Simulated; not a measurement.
What a trial cell of TaBi2 relaxes into

These are results of an electronic-structure code, DFT PBE, scalar-relativistic, plane waves, PAW, not measurements. Cutoff 420 eV, Γ-centred k mesh, Gaussian smearing, no spin polarisation in the final step.

A relaxed cell is given with its space group left out.

```
Ta Bi
1.0
     5.46864    0.00000    0.00000
    -2.73432    4.73598    0.00000
     0.00000    0.00000    3.06275
Ta Bi
1 2
Direct
  0.00000 0.00000 0.00000
  0.33333 0.66667 0.50000
  0.66667 0.33333 0.50000
```

Energies over the elements count from the elements' standard structures at the same level, with no empirical corrections.

(1) What space group does it have?

(2) What is its formation energy per atom?

(3) Is it a metal?

Answers

(1) P6/mmm (No. 191). Conventional cell: a = 5.469 Å, c = 3.063 Å. Around Ta lie 2 Ta at 3.06 Å and 12 Bi at 3.51 Å; Bi has 5 Bi at 3.06–3.16 Å and 6 Ta at 3.51 Å.

(2) 0.88 eV/atom.

(3) Yes, bands cross the Fermi level on the 12×12×16 mesh.

The final run used a 12×12×16 mesh on its 3-atom cell and 0.10 eV smearing. The k mesh leaves about 4 meV/atom of noise in metals. Spin–orbit coupling is left out. The cell came from a trial start, so TaBi2 may not exist in this structure.

Cost: 4 runs of about 3.3 core-minutes in all, on Arm Neoverse V1 (shared hosts).